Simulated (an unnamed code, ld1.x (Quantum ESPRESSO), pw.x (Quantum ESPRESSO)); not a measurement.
Mg: does the ultrasoft potential hold in the solid?

magnesium, ultrasoft, made with ld1.x (Quantum ESPRESSO) 7.5 (PBE, scalar-relativistic). Core [Ne], reference 3s1.5 3p0 (charge +0.5). Waves: 3s (bound): rcut 2.00, rcutus 2.65 bohr; 3s channel at 0.75 Ry: rcut 2.00, rcutus 2.65 bohr; 3p (bound, empty): rcut 2.05, rcutus 2.60 bohr; 3p channel at 1.25 Ry: rcut 2.05, rcutus 2.60 bohr; 3d channel at 0.4 Ry: rcut 1.70, rcutus 2.05 bohr; 3d channel at 2.55 Ry: rcut 1.70, rcutus 2.05 bohr. Local part: all-electron potential smoothed inside 2.00 bohr (lloc = -1). Core correction: Bessel-smoothed model core inside 1.75 bohr. Augmentation charge: built from norm-conserving waves at rcut, not smoothed further.

Atomic tests: cutoffs needed: 6 Ry and 6 Ry (the cutoffs (Ry, on a coarse ladder) from which the occupation-weighted sum of valence levels, in a spherical-Bessel basis at the reference potential, stays within 10 and 1 mRy of its value at 400 Ry); ghost test: no extra level below or beside the all-electron valence levels (s, p, d, f tested) (spherical-Bessel basis up to 400 Ry, 20 bohr box); largest excitation error: +3.0 meV (all-electron minus pseudo) for 3s0 3p1, out of 5 test configurations.

Crystal test: fcc Mg in pw.x 7.5, no spin, 13³ k-points, Fermi–Dirac smearing 0.01 Ry, cutoffs 40/600 Ry. The reference is all-electron LAPW (unnamed code) with the same functional, mesh and smearing; V0 and B0 come from Birch–Murnaghan fits to the pressures at five volumes. Errors are pseudo minus all-electron; Δ is the rms difference of the E(V) curves that follow from these fits, minima aligned, over ±6 % about the mean V0. Mesh and smearing are coarse, so the numbers serve the comparison and aren't converged zero-temperature values; the lattice is a test structure that the element need not adopt.

All-electron: a0 = 4.524 Å (V0 = 23.15 Å³/atom), B0 = 35.0 GPa.

Problem. How far does the potential miss the all-electron equation of state?

Solution. mean pressure error (GPa): -0.14; a0 (Å): 4.518; a0 error (%): -0.13; B0 error (%): +0.2; Δ (meV/atom): 0.7.

| V (Å³/atom) | P all-electron (GPa) | P pseudo (GPa) |
| --- | --- | --- |
| 22.038 | 1.91 | 1.75 |
| 22.618 | 0.86 | 0.71 |
| 23.198 | -0.07 | -0.20 |
| 23.778 | -0.88 | -1.01 |
| 24.358 | -1.60 | -1.72 |

Problem. At the middle volume, how do free energy and pressure move when the wave cutoff is lowered (ecutrho held at 600 Ry)?

Solution.

| cutoff (Ry) | shift of F (meV/atom) | shift of P (GPa) |
| --- | --- | --- |
| 18 | +0.9 | -0.01 |
| 24 | +0.1 | -0.00 |
| 32 | +0.0 | +0.00 |

The run at the middle volume (84 k-points, 7 iterations) took about 6.9 s on one core of a shared host (Neoverse-V2, 96 threads, 742 GiB, load 16).
